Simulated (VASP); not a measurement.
# Sb in VASP: notebook, part 2 of 2

VASP 6.6.1. The steps go on from the part before.

### 6 Single point, PBE+D3(BJ)

This run uses another cell than the first one, of 89.79 Å³/atom, 0.570 times its volume.

File INCAR:

```
  PREC = Accurate
  ENCUT = 520
  EDIFF = 1E-7
  ISMEAR = 0
  SIGMA = 0.1
  LREAL = False
  LASPH = True
  NELM = 80
  ALGO = Normal
  ISIF = 2
  LWAVE = False
  LCHARG = True
  LDIPOL = True
  IDIPOL = 3
  DIPOL = 0.5 0.5 0.500
  GGA = PE
  IVDW = 12
  LELF = True
  LVHAR = True
  LVACPOTAV = True
  NBANDS = 12
```

File KPOINTS:

```
regular mesh
0
Gamma
  6 6 1
```

File POSCAR:

```
Sb
1.0
    3.1585604600      0.0000000000      0.0000000000
    0.0000000000      3.1585604600      0.0000000000
    0.0000000000      0.0000000000     18.0000000000
Sb
2
Direct
    0.0000000000      0.0000000000      0.3950000000
    0.5000000000      0.0000000000      0.6050000000
```

Potentials or basis: VASP PAW PBE potentials, release 64 (Sb).

Run with:

```sh
> cat potpaw_PBE.64/Sb/POTCAR > POTCAR
> mpirun -np 1 vasp_std > vasp.out
```

OUTCAR:

```text
PREC = Accurate
   ENCUT = 520
   EDIFF = 1E-7
   ISMEAR = 0
   LREAL = False
   LASPH = True
   NELM = 80
   ISIF = 2
   GGA = PE
   IVDW = 12
 IVDW          = 12

 ion  position               nearest neighbor table
   1  0.000  0.000  0.395-
   2  0.500  0.000  0.605-

  LATTYP: Found a simple tetragonal cell.
 ALAT       =     3.1585604600
 C/A-ratio  =     5.6987986230

  Lattice vectors:

 A1 = (   3.1585604600,   0.0000000000,   0.0000000000)
 A2 = (   0.0000000000,   3.1585604600,   0.0000000000)
 A3 = (   0.0000000000,   0.0000000000,  18.0000000000)

Analysis of symmetry for initial positions (statically):
=====================================================================
 Subroutine PRICEL returns:
 Original cell was already a primitive cell.

 Routine SETGRP: Setting up the symmetry group for a
 simple tetragonal supercell.

 Subroutine GETGRP returns: Found  8 space group operations
 (whereof  4 operations were pure point group operations)
 out of a pool of 16 trial point group operations.

The static configuration has the point symmetry C_2v.
 The point group associated with its full space group is D_2h.

Analysis of symmetry for dynamics (positions and initial velocities):
=====================================================================
 Subroutine PRICEL returns:
 Original cell was already a primitive cell.

 Routine SETGRP: Setting up the symmetry group for a
 simple tetragonal supercell.

 Subroutine GETGRP returns: Found  8 space group operations
 (whereof  4 operations were pure point group operations)
 out of a pool of 16 trial point group operations.

The dynamic configuration has the point symmetry C_2v.
 The point group associated with its full space group is D_2h.

 Subroutine INISYM returns: Found  8 space group operations
 (whereof  4 operations are pure point group operations),
 and found     1 'primitive' translations

----------------------------------------------------------------------------------------

                                     Primitive cell

  volume of cell :     179.5771

  direct lattice vectors                    reciprocal lattice vectors
     3.158560460  0.000000000  0.000000000     0.316599923  0.000000000  0.000000000
     0.000000000  3.158560460  0.000000000     0.000000000  0.316599923  0.000000000
     0.000000000  0.000000000 18.000000000     0.000000000  0.000000000  0.055555556

  length of vectors
     3.158560460  3.158560460 18.000000000     0.316599923  0.316599923  0.055555556

  position of ions in fractional coordinates (direct lattice)
     0.000000000  0.000000000  0.395000000
     0.500000000  0.000000000  0.605000000

  ion indices of the primitive-cell ions
   primitive index   ion index
                 1           1
                 2           2

----------------------------------------------------------------------------------------

 KPOINTS: regular mesh

Automatic generation of k-mesh.
 Grid dimensions read from file:
 generate k-points for:    6    6    1

 Generating k-lattice:

  Cartesian coordinates                     Fractional coordinates (reciprocal lattice)
     0.052766654  0.000000000  0.000000000     0.166666667  0.000000000  0.000000000
     0.000000000  0.052766654  0.000000000     0.000000000  0.166666667  0.000000000
     0.000000000  0.000000000  0.055555556     0.000000000  0.000000000  1.000000000

  Length of vectors
     0.052766654  0.052766654  0.055555556
[... 33 lines left out ...]
   NGX,Y,Z   is equivalent  to a cutoff of  12.63, 12.63, 12.93 a.u.
   NGXF,Y,Z  is equivalent  to a cutoff of  25.26, 25.26, 25.86 a.u.
 SYSTEM =  unknown system
   PREC   = accura    normal or accurate (medium, high low for compatibility)
   ISTART =      0    job   : 0-new  1-cont  2-samecut
   ICHARG =      2    charge: 1-file 2-atom 10-const
   ISPIN  =      1    spin polarized calculation?
   LNONCOLLINEAR =      F non collinear calculations
   LSORBIT =      F    spin-orbit coupling
   LASPH  =      T    aspherical Exc in radial PAW
   ENCUT  =  520.0 eV  38.22 Ry    6.18 a.u.   5.87  5.87 33.47*2*pi/ulx,y,z
   NELM   =     80;   NELMIN=  2; NELMDL= -5     # of ELM steps
   EDIFF  = 0.1E-06   stopping-criterion for ELM
   LREAL  =      F    real-space projection
   EDIFFG = 0.1E-05   stopping-criterion for IOM
   NSW    =      0    number of steps for IOM
   IBRION =     -1    ionic relax: 0-MD 1-quasi-New 2-CG
   NFREE  =      0    steps in history (QN), initial steepest desc. (CG)
   ISIF   =      2    stress and relaxation
   ISYM   =      2    0-nonsym 1-usesym 2-fastsym
   POTIM  = 0.5000    time-step for ionic-motion
   TEBEG  =    0.0;   TEEND  =   0.0 temperature during run
   PSTRESS=    0.0 pullay stress
   NELECT =      10.0000    total number of electrons
   NUPDOWN=      -1.0000    fix difference up-down
   EMIN   =  10.00;   EMAX   =-10.00  energy-range for DOS
   EFERMI =   0.00;   METHOD = LEGACY
   ISMEAR =     0;   SIGMA  =   0.10  broadening in eV -4-tet -1-fermi 0-gaus
   EFERMI_NEDOS =   21; number of points for ismear=-14 and -15
   IALGO  =     38    algorithm
   IMIX   =      4    mixing-type and parameters
     AMIX     =   0.40;   BMIX     =  1.00
     AMIX_MAG =   1.60;   BMIX_MAG =  1.00
  volume/ion in A,a.u.               =      89.79       605.92
  Fermi-wavevector in a.u.,A,eV,Ry     =   0.625160  1.181381  5.317498  0.390825
  Thomas-Fermi vector in A             =   1.685969
   LORBIT       =      0    0 simple, 1 ext, 2 COOP (PROOUT), +10 PAW based schemes
   GGA     = PE    functional components
   LHFCALC =     F    Hartree Fock is set to
   AEXX    =    0.0000 exact exchange contribution
   IVDW    =    12    specifies the selected vdW correction
   LEPSILON=     F    determine dielectric tensor
   LRPA    =     F    only Hartree local field effects (RPA)
 non-spin polarized calculation
 Gauss-broadening in eV      SIGMA  =   0.10
  energy-cutoff  :      520.00
  volume of cell :      179.58
 maximum number of plane-waves:      4928
   NGX = 11   NGY = 11   NGZ = 67

 number of electron      10.0000002 magnetization

 dipolmoment           0.000000      0.000000      0.000000 electrons x Angstroem

 Free energy of the ion-electron system (eV)
  ---------------------------------------------------
  ext. energy  EPLUGINS =         0.00000000
  ---------------------------------------------------
  free energy    TOTEN  =        -7.27550487 eV

  energy without entropy =       -7.25973422  energy(sigma->0) =       -7.26761955

 E-fermi :  -0.8450     XC(G=0):  -4.2240

 val. band max:       -0.8459176375   @ k =   0.3333   0.3333   0.0000
 cond. band min:      -0.7859548263   @ k =   0.3333   0.0000   0.0000
 fundamental gap:      0.0599628112
 Fermi energy:        -0.8449827478

 k-point     1 :       0.0000    0.0000    0.0000
  band No.  band energies     occupation
      1     -11.5140      2.00000
      2     -11.1452      2.00000
      3      -3.7887      2.00000
      4      -1.9500      2.00000
      5       2.7916      0.00000
      6       3.4401      0.00000
      7       3.4575      0.00000
      8       3.5179      0.00000
      9       3.7633      0.00000
     10       3.7635      0.00000
     11       4.2516      0.00000
     12       6.3000      0.00000
[... 211 lines left out ...]
 k-point    16 :       0.5000    0.5000    0.0000
  band No.  band energies     occupation
      1      -6.5894      2.00000
      2      -6.5894      2.00000
      3      -2.8792      2.00000
      4      -2.8792      2.00000
      5      -2.8328      2.00000
      6      -2.8328      2.00000
      7       1.0933      0.00000
      8       1.0933      0.00000
      9       3.0150      0.00000
     10       3.0150      0.00000
     11       6.3922      0.00000
     12       6.3922      0.00000

------------------------ aborting loop because EDIFF is reached ----------------------------------------

 Edisp (eV)   -0.52833

 E8    (eV) :    -0.2556

  FORCE on cell =-STRESS in cart. coord.  units (eV):
  Direction    XX          YY          ZZ          XY          YZ          ZX
  --------------------------------------------------------------------------------------
  -------------------------------------------------------------------------------------
  Total      -3.17746    -2.68969    -1.94719     0.00000     0.00000     0.00000
  in kB     -28.34910   -23.99726   -17.37269     0.00000     0.00000     0.00000
  external pressure =      -23.24 kB  Pullay stress =        0.00 kB

 VOLUME and BASIS-vectors are now :
 -----------------------------------------------------------------------------
  energy-cutoff  :      520.00
  volume of cell :      179.58
      direct lattice vectors                 reciprocal lattice vectors
     3.158560460  0.000000000  0.000000000     0.316599923  0.000000000  0.000000000
     0.000000000  3.158560460  0.000000000     0.000000000  0.316599923  0.000000000
     0.000000000  0.000000000 18.000000000     0.000000000  0.000000000  0.055555556

 POSITION                                       TOTAL-FORCE (eV/Angst)
 -----------------------------------------------------------------------------------
      0.00000      0.00000      7.11000         0.000000      0.000000      0.511984
      1.57928      0.00000     10.89000         0.000000      0.000000     -0.511984
 -----------------------------------------------------------------------------------
    total drift:                               -0.000000      0.000000     -0.000000

  FREE ENERGIE OF THE ION-ELECTRON SYSTEM (eV)
  ---------------------------------------------------
  free  energy   TOTEN  =        -7.8038318767 eV

  energy  without entropy=       -7.7880612273  energy(sigma->0) =       -7.79594655

 vacuum level on the upper side and lower side of the slab         3.799         3.799
```

stdout:

```text
POSCAR found type information on POSCAR Sb
 POSCAR found :  1 types and       2 ions
 scaLAPACK will be used
 LDA part: xc-table for (Slater+PW92), standard interpolation
 POSCAR, INCAR and KPOINTS ok, starting setup
 FFT: planning ... GRIDC
 FFT: planning ... GRID_SOFT
 FFT: planning ... GRID
 WAVECAR not read
 entering main loop
 -----------------------------------------------------------------------------
|                                                                             |
|           W    W    AA    RRRRR   N    N  II  N    N   GGGG   !!!           |
|           W    W   A  A   R    R  NN   N  II  NN   N  G    G  !!!           |
|           W    W  A    A  R    R  N N  N  II  N N  N  G       !!!           |
|           W WW W  AAAAAA  RRRRR   N  N N  II  N  N N  G  GGG   !            |
|           WW  WW  A    A  R   R   N   NN  II  N   NN  G    G                |
|           W    W  A    A  R    R  N    N  II  N    N   GGGG   !!!           |
|                                                                             |
|     Did not find any points to average over, which means that no vacuum     |
|     field-free region was found. Please increase the size of  your cell     |
|     in the dimension of the dipole correction to obtain accurate            |
|     workfunction values.                                                    |
|                                                                             |
 -----------------------------------------------------------------------------
```

Run time: 26 s. Hardware: 1 thread of AMD EPYC 9R45 (Zen 5), shared host; peak memory 0.22 GiB.

Results:

| Item | Value |
| --- | --- |
| Free energy | -7.8038 eV |
| Largest force | 0.512 eV/Å |
| Band gap on the k mesh | none (metal or under the smearing width) |
| Dispersion energy per atom | -0.264 eV |
| Work function of the upper face | 4.64 eV |
| Work function of the lower face | 4.64 eV |

Forces on the atoms (eV/Å):
```
Sb   0.000  0.000  0.512
Sb   0.000  0.000 -0.512
```

Levels at points of the mesh, in eV from the Fermi level:
```tsv
k point	band 1	band 2	band 3	band 4	band 5	band 6	band 7	band 8	band 9	band 10
(0.00, 0.00, 0.00)	-10.67	-10.30	-2.94	-1.11	3.64	4.29	4.30	4.36	4.61	4.61
(0.50, 0.00, 0.00)	-8.19	-8.19	-3.90	-3.90	-0.04	-0.04	4.85	4.85	6.30	6.30
(0.00, 0.50, 0.00)	-8.39	-8.02	-4.04	-3.67	-0.81	0.96	3.84	5.64	6.13	6.44
(0.50, 0.50, 0.00)	-5.74	-5.74	-2.03	-2.03	-1.99	-1.99	1.94	1.94	3.86	3.86
```

### 7 The runs side by side

| cell | k mesh | gap on the mesh (eV) | largest force (eV/Å) |
| --- | --- | --- | --- |
| Pmma, 157.53 Å³/atom | 18 × 18 × 1 | none | 0.01 |
| Pmma, 155.17 Å³/atom | 18 × 18 × 1 | none | 0.36 |
| Pmma, 155.17 Å³/atom | 6 × 6 × 1 | none | 0.03 |
| Pmma, 89.79 Å³/atom | 6 × 6 × 1 | none | 0.51 |

Alike in all rows: task single point; level PBE+D3(BJ); potentials or basis VASP PAW PBE potentials, release 64 (Sb); no spin polarisation; cutoff (eV) 520; smearing gaussian 0.1 eV.

Every run on the cell as given and a fine mesh finds a metal.

Absolute energies hang on the potentials; compare differences alone.
